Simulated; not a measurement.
An input:

```yaml
crystal:
  lattice:
    - [1.675598133, -5.5707622495, 0.0]
    - [1.675598133, 5.5707622495, 0.0]
    - [0.0, 0.0, 4.6067289525]
  atoms:
    - { symbol: P, position: [0.0955109139, 0.9044890861, 0.9118095334] }
    - { symbol: P, position: [0.5955109139, 0.4044890861, 0.5881904666] }
    - { symbol: P, position: [0.9044890861, 0.0955109139, 0.0881904666] }
    - { symbol: P, position: [0.4044890861, 0.5955109139, 0.4118095334] }
hamiltonian:
  xc: r2scan
  pseudopotentials:
    kind: paw
    paw:
      P: "pseudopotentials/P.paw"
basis:
  ecutwfc: 500
  fft_grid_basis: typed
kpoints:
  mp_grid: { grid: [9, 9, 7], shift: [0, 0, 0] }
magnetization:
  spin_polarized: false
scf:
  occupations: { method: fermi_dirac, width: 0.05 }
output:
  stress: true
```

Terminal output

```
Engine: dft, x86_64-unknown-linux-gnu
Pseudopotentials: kind: paw
Pseudopotential: P, paw, valence charge 5, recommended cutoff 500 eV (meta_gga) 
Functional definition: r2SCAN
  parameter k0 = 0.174
  parameter k1 = 0.065
  parameter a1 = 4.9479
  exchange = r2scan_x(k0 = k0, k1 = k1, a1 = a1)
  correlation = r2scan_c
Crystal: 4 atoms, lattice volume = 86.002 Å³
Basis set: ecut = 500 eV, 2183 PW (Γ), exchange–correlation on 180×180×144 points (64 copies of the dense FFT grid, shifted against one another)
Bands: 14, of which v1, the nominal top of the filled ones, is band 10 counted from 1 (9 counted from 0)
Symmetry: 8 space group operations
Space group: Cmce (ITA 64), of the structure as read, at distance tolerance 4.4e-5 Å
k-points: 100 of 567
Non-local potential: P, projectors of the file, l = 0: 2, l = 1: 2, l = 2: 2
PAW form: soft (Blöchl's): semilocal exchange-correlation on the pseudo side does not see the compensation charge
PAW frozen core: P, regenerated for the run's functional (the file was generated under x = pbe(κ = 0.804, μ = 0.2195149727645171), c = pbe(β = 0.06672455060314922))
PAW one-centre angular grid: P, 302 points (default); XC on 160 Gauss nodes
Initial density: superposition of atomic densities (neutral atoms: chi_scale 0, normalization atom), corrected by the library's trained network
Initial wavefunctions: pseudopotential atomic-orbital guess
Functional: x = r2scan, c = r2scan; τ floored in thin density (d = 2e-4 eV/Å³)
SCF iter   1: F=—  HF=-3036.602876 eV  |F-HF|=—  |Δ(HF+E_count)|=         —  Δρ=4.64e-3  dr2=2.39e-2  dr2_τ=2.73e-2  ethr=1.77e-3  ⟨swp⟩=7.5  Hψ=10435  notcnv=0
SCF iter   2: F=—  HF=-3036.626101 eV  |F-HF|=—  |Δ(HF+E_count)|=   2.32e-2  Δρ=2.14e-3  dr2=3.35e-3  dr2_τ=1.15e-4  ethr=1.19e-4  ⟨swp⟩=3.5  Hψ=3800  notcnv=0
SCF iter   3: F=—  HF=-3036.625973 eV  |F-HF|=—  |Δ(HF+E_count)|=   1.28e-4  Δρ=1.04e-3  dr2=7.31e-4  dr2_τ=2.00e-5  ethr=1.67e-5  ⟨swp⟩=2.0  Hψ=2109  notcnv=0
SCF iter   4: F=—  HF=-3036.625977 eV  |F-HF|=—  |Δ(HF+E_count)|=   3.59e-6  Δρ=2.70e-4  dr2=4.38e-5  dr2_τ=1.65e-6  ethr=3.65e-6  ⟨swp⟩=2.0  Hψ=2125  notcnv=0
SCF iter   5: F=—  HF=-3036.626002 eV  |F-HF|=—  |Δ(HF+E_count)|=   2.56e-5  Δρ=4.69e-5  dr2=1.43e-6  dr2_τ=5.26e-8  ethr=2.19e-7  ⟨swp⟩=2.8  Hψ=2780  notcnv=0
SCF iter   6: F=-3036.626003 eV  HF=-3036.626003 eV  |F-HF|=1.96e-8  |Δ(HF+E_count)|=   9.54e-7  Δρ=6.21e-6  dr2=2.23e-8  dr2_τ=9.60e-10  ethr=5.00e-10  ⟨swp⟩=4.1  Hψ=6918  notcnv=0
SCF 1 converged in 6 iterations: F = -3036.626003 eV  dr2 = 2.23e-8
SCF converged after 6 iterations
Free energy (F): -3036.626003 eV
Harris-Foulkes:  -3036.626003 eV  (|F-HF|=1.96e-8)
Internal energy: -3036.625941 eV  (E = F + TS)
E sigma→0 (E₀):  -3036.625972 eV
Entropy (-TS):   -0.000062 eV (-0.016 meV/atom)
Fermi energy:    6.325864 eV
--- Per-component energies (eV) ---
  E_band       = -15.754831
  E_kinetic    = 276.198451
  E_local      = -352.032673  (includes V_loc(G=0)·N_el)
  E_nonlocal   = 132.773420
  E_hartree    = 102.129424
  E_xc         = -231.320561
  E_vxc        = -257.740199  (∫ρ·V_xc dr)
  E_paw        = -2302.901817  (= ΣΔE_a)
  E_vpaw       = -31.255255  (= ΣTr[D̂ρ^β])
  E_aug_tail   = 0.000002  (compensation charges beyond the density's cutoff)
  E_vtau       = 12.044047  (kinetic-family band-sum trace: ∫τ·v_τ [+ j·A + Jᵃ·Aᵃ] dr)
  E_ewald      = -661.108818
  E_core_change = -0.363369  (= ΣΔE_core)
  E_smearing   = -0.000062  (= −TS)
  E_closure    = -0.000000  (closes the sum)
  Σ components = -3036.626003   (vs F -3036.626003, Δ=0.00e0)
--- Stress (GPa, compression-positive) ---
       -3.832549       0.000000       0.000000
        0.000000      -2.011428       0.000000
        0.000000       0.000000      -2.641912
  P = ⅓ Tr σ = -2.8286 GPa (-28.286 kbar)
```

The r2SCAN equation of state behind this (4 atoms in its input) took 19 s of wall time on one thread (processor not recorded). The program was a development build.
